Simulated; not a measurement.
Molecular dynamics of Th₃Si₂ in the U3Si2-type structure

The computed numbers are results of PBE, scalar-relativistic (no spin polarisation) in a plane-wave PAW code at 420 eV, Γ-centred 2×2×4 mesh, 0.05 eV Gaussian smearing; PAW files: the program's generated set soft_2.

The Crystallography Open Database holds a cell of this formula and space group, from which this one stands far in volume, proportions or bonds.

A 1×1×1 supercell of the relaxed crystal (10 atoms) starts from its ideal positions with Maxwell–Boltzmann velocities for 600 K; NVT with a Langevin thermostat, time step 3.0 fs.

```xyz
10
Lattice="7.851 0.000 0.000 0.000 7.851 0.000 0.000 0.000 4.151" Properties=species:S:1:pos:R:3 pbc="T T T"
Th    0.000    0.000    0.000
Th    3.926    3.926    0.000
Th    1.421    5.346    2.075
Th    5.346    6.430    2.075
Th    2.505    1.421    2.075
Th    6.430    2.505    2.075
Si    3.039    6.965    0.000
Si    6.965    4.812    0.000
Si    0.886    3.039    0.000
Si    4.812    0.886    0.000
```

Question: How do temperature, potential energy and pressure develop over the first steps?

Answer: Kinetic energy flows into the lattice: the temperature goes from 540 K to a minimum of 215 K at 33 fs and stands at 480 K after 120 fs, with the potential energy 93 meV/atom over the start. Starting from the bottom of their wells, the modes swing together and trade kinetic for potential energy, and the thermostat adds or takes energy besides: kinetic plus potential energy has changed by 85 meV/atom at the last step. On so few atoms its random kicks make the temperature jump from step to step. The run is far too short for thermal averages. The temperature counts 3N degrees of freedom, and the pressure holds the kinetic part.

```
t (fs)  T (K)  E_pot − E_pot(0) (meV/atom)  P (GPa)  rms shift (Å)
   0.0    540                          0.0     0.50          0.000
   3.0    539                          0.9     0.52          0.015
   6.0    537                          3.4     0.55          0.031
   9.0    388                          7.1     0.53          0.045
  12.0    383                         11.6     0.60          0.057
  15.0    330                         16.5     0.65          0.069
  18.0    308                         21.5     0.71          0.078
  21.0    298                         26.3     0.78          0.087
  24.0    258                         31.0     0.84          0.094
  27.0    264                         35.4     0.91          0.100
  30.0    244                         39.4     0.97          0.105
  33.0    215                         42.1     1.01          0.109
  36.0    277                         43.3     1.07          0.110
  39.0    340                         43.4     1.11          0.110
  42.0    351                         42.9     1.11          0.110
  45.0    382                         42.5     1.13          0.110
  48.0    368                         41.8     1.11          0.110
  51.0    405                         41.1     1.11          0.111
  54.0    452                         40.4     1.12          0.112
  57.0    433                         39.9     1.09          0.114
  60.0    413                         39.9     1.08          0.117
  63.0    446                         40.5     1.10          0.120
  66.0    438                         41.4     1.11          0.123
  69.0    443                         42.3     1.14          0.126
  72.0    549                         42.9     1.22          0.129
  75.0    574                         44.2     1.28          0.133
  78.0    536                         46.7     1.33          0.137
  81.0    583                         49.8     1.45          0.141
  84.0    581                         54.1     1.56          0.146
  87.0    572                         59.3     1.68          0.152
  90.0    469                         64.2     1.74          0.157
  93.0    469                         69.1     1.83          0.162
  96.0    501                         73.3     1.92          0.166
  99.0    530                         76.4     1.97          0.170
 102.0    561                         79.2     2.01          0.174
 105.0    627                         82.5     2.07          0.177
 108.0    533                         85.5     2.04          0.181
 111.0    495                         88.1     2.03          0.183
 114.0    519                         90.3     2.05          0.186
 117.0    498                         91.9     2.03          0.187
 120.0    480                         92.7     1.99          0.189
```

Positions (Å) and forces (eV/Å) at t = 75.0 fs:

```xyz
10
Lattice="7.851 0.000 0.000 0.000 7.851 0.000 0.000 0.000 4.151" Properties=species:S:1:pos:R:3:forces:R:3 pbc="T T T"
Th   -0.026    0.011    0.067   -0.202   -0.381   -0.322
Th    3.966    4.007   -0.001   -0.958   -0.923   -0.088
Th    1.324    5.338    2.033    0.102   -0.160    0.142
Th    5.247    6.299    2.046    0.477    0.717    0.118
Th    2.514    1.322    2.075   -0.060    0.569   -0.195
Th    6.409    2.442    2.044    0.120   -0.264    0.447
Si    2.966    6.947   -0.134    0.069   -0.144    0.638
Si    6.819    4.592    0.047    0.984    1.018   -0.477
Si    0.975    2.996    0.001   -0.487    0.114   -0.106
Si    4.781    0.937   -0.007   -0.045   -0.545   -0.158
```

Run time: 2.5 min on 8 threads of Arm Neoverse N1, on a shared host, peak memory 0.88 GiB.

For elements this heavy, spin–orbit coupling would shift levels and gaps; it isn't included here. The k-mesh is coarse, so small energy differences aren't converged.
